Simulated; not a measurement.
**Zn4Se3S and its competing phases**

Computed with DFT PBE, scalar-relativistic, plane waves, PAW. Settings: cutoff 420 eV, Γ-centred meshes spaced at most about 0.3 Å⁻¹ (2π included), Gaussian smearing. No spin polarisation.

Formation energies are uncorrected and refer to the elements' standard structures at the same level.

These are static total energies at zero pressure. The reference forms of S and Se are held partly by dispersion forces, which this level lacks.

The competitors are the elements and 6 reference phases of this chemical system (from databases or known types: Zn2SeS, ZnS, ZnS2, ZnS3, ZnSe, ZnSe2), relaxed at the same level; other known phases may be missing.

The candidate was reached from: Se and S ordered on zinc blende sites.

```xyz
8
Lattice="5.6590 0.0000 0.0000 0.0000 5.6590 0.0000 0.0000 0.0000 5.6590" Properties=species:S:1:pos:R:3 pbc="T T T"
Zn    4.2814    4.2814    4.2814
Zn    4.2814    1.3777    1.3777
Zn    1.3777    4.2814    1.3777
Zn    1.3777    1.3777    4.2814
Se    2.8295    2.8295    0.0000
Se    2.8295    0.0000    2.8295
Se    0.0000    2.8295    2.8295
S     0.0000    0.0000    0.0000
```

Question: Into what would it decompose?

Answer: Its formation energy is -0.734 eV/atom. The lowest competing mixture at this composition is this:

```tsv
phase	space group	source	share of atoms	ΔE_f (eV/atom)
ZnS	F-43m (No. 216)	COD	0.2500	-0.822
ZnSe	F-43m (No. 216)	Materials Project	0.7500	-0.713
```

The mixture lies at -0.740 eV/atom, and the candidate lies 6 meV/atom above it (7 meV/atom from unrounded values). The candidate matches no cell in the subsets of the Crystallography Open Database and the Materials Project at hand. Such a margin is small enough for a metastable phase. Checks: no imaginary mode at Γ (other wave vectors untested).
